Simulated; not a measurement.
# SnSe2: the cell at several levels of theory

An exercise on one series of results from a longer session: the logs are not shown, and one member is left open.

Program: an electronic-structure code. PAW datasets, plane waves, zero pressure. (Calculated; spin-unpolarised; the phase may be known or hypothetical.)

## Starting point

In-plane lattice: a = 3.447 Å, b = 3.447 Å, γ = 120.0°; thickness between the outer nuclei 3.37 Å. Around Sn lie 6 Se at 2.61 Å; around Se lie 3 Sn at 2.61 Å.

Structure file:

```
Sn Se
1.0
     3.44739    0.00000    0.00000
    -1.72370    2.98553    0.00000
     0.00000    0.00000   18.00000
Sn Se
1 2
Cartesian
  0.0000 1.9904 9.0000
  1.7237 0.9952 10.6830
  1.7237 0.9952 7.3170
```
The sheet repeats along a and b alone.

Set-up of the first run:

input.yaml reads:

```yaml
crystal:
  lattice:
    - [3.44739341, 0.0, 0.0]
    - [-1.723696705, 2.9855302699, 0.0]
    - [0.0, 0.0, 18.0]
  atoms:
    - { symbol: Sn, position: [0.3333333333, 0.6666666667, 0.5] }
    - { symbol: Se, position: [0.6666666667, 0.3333333333, 0.5934988589] }
    - { symbol: Se, position: [0.6666666667, 0.3333333333, 0.4065011411] }
  periodic: [true, true, false]
kpoints:
  mp_grid: { grid: [12, 12, 1] }
hamiltonian:
  xc: pbe
scf:
  occupations: { method: fermi_dirac, width: 0.02 }
relax:
  f_tol: 0.005
  cell: {}
```

Among the steps run: Relaxation with PBE; r2SCAN: cell and atoms; Relaxation with PBEsol; Relaxing with LDA; Relaxing with HSE06.

One of the session's tables, all rows but one given; the rest of the session is left out.

| level | a (Å) | area (Å²/atom) |
| --- | --- | --- |
| PBE | 3.794 | 4.156 |
| r2SCAN | 3.760 | 4.081 |
| PBEsol | 3.730 | 4.016 |
| LDA | 3.697 | 3.945 |
| HSE06 | ? | ? |

Q: Estimate the row for HSE06 from the others.

As computed: a (Å): 3.747; area (Å²/atom): 4.052. In the column «a (Å)» it lies between PBEsol (3.730) and r2SCAN (3.760).

The area runs from LDA (least) to PBE (most), a spread of 5.4 %, or 2.6 % in length if all axes shared it alike. The meshes differ: PBE 12×12×1, r2SCAN 12×12×1, PBEsol 12×12×1, LDA 12×12×1, HSE06 6×6×1.

To keep in mind: Warnings in the runs' records: band table not solved further, slab cell height set.

Wall-clock times with 3 atoms in the input: LDA relaxation, 7.6 s; PBE relaxation, 7.9 s; r2SCAN relaxation, 10 s; PBEsol relaxation, 11 s; HSE06 relaxation, 1.7 min. They ran on one NVIDIA H100 GPU, with 2 threads of AMD EPYC 7R13 (Zen 3). This isn't a like-for-like benchmark. The hosts were shared with other jobs. The program was a development build.
